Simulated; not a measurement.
GeSe, SnSe, PbSe: one prototype (rocksalt), with Ge, Sn, Pb on the same site. Each was relaxed with r2SCAN, and the gaps are read on those cells (d direct, i indirect). All cells are non-magnetic, without nuclear motion, and some may be hypothetical.

```csv
compound,a (Å),"gap, r2SCAN (eV)","gap, HSE06 (eV)","gap, PBE+SOC (eV)"
GeSe,5.622,0,0.16 d (L),0.15 d (L)
PbSe,6.177,0.66 d (L),0.79 d (L),0.12 d (L)
```

Q: Fill in the row for SnSe.

A:
```tsv
compound	a (Å)	gap, r2SCAN (eV)	gap, HSE06 (eV)	gap, PBE+SOC (eV)
SnSe	6.004	0.01 d (L–W (0.10))	0.06 d (L–W (0.10))	0.21 d ((-0.052, -0.052, 0.484))
```
Sn is surrounded by 6 Se at 3.00 Å; Se is surrounded by 6 Sn at 3.00 Å.

Only the levels marked +SOC include spin-orbit coupling.

Where an edge lies off the special points, it is a point of the mesh or the k point where a search put PBE's edge or least direct gap, reused for the other functionals, whose own edges may lie a little apart.

Gaps or overlaps of about a tenth of an eV are at the limit of these meshes: between the points read a gap can be smaller or closed.

Coordinates of k points refer to the reciprocal vectors of the primitive cell of the runs.

The meshes of the hybrids are coarse, so their gaps aren't converged to the digits shown.

Timing: 19 timed runs behind this (inputs of 2 atoms) took 1.1 to 60 s of wall time each (median 4.5 s), on 2 to 4 threads of Arm Neoverse V1 (where recorded). Of these: PBE band structure (3 runs), 1.1 to 1.6 s each; HSE06 single point (3 runs), 49 to 60 s each. This isn't a like-for-like benchmark. Some hosts were shared, and the program was a development build.
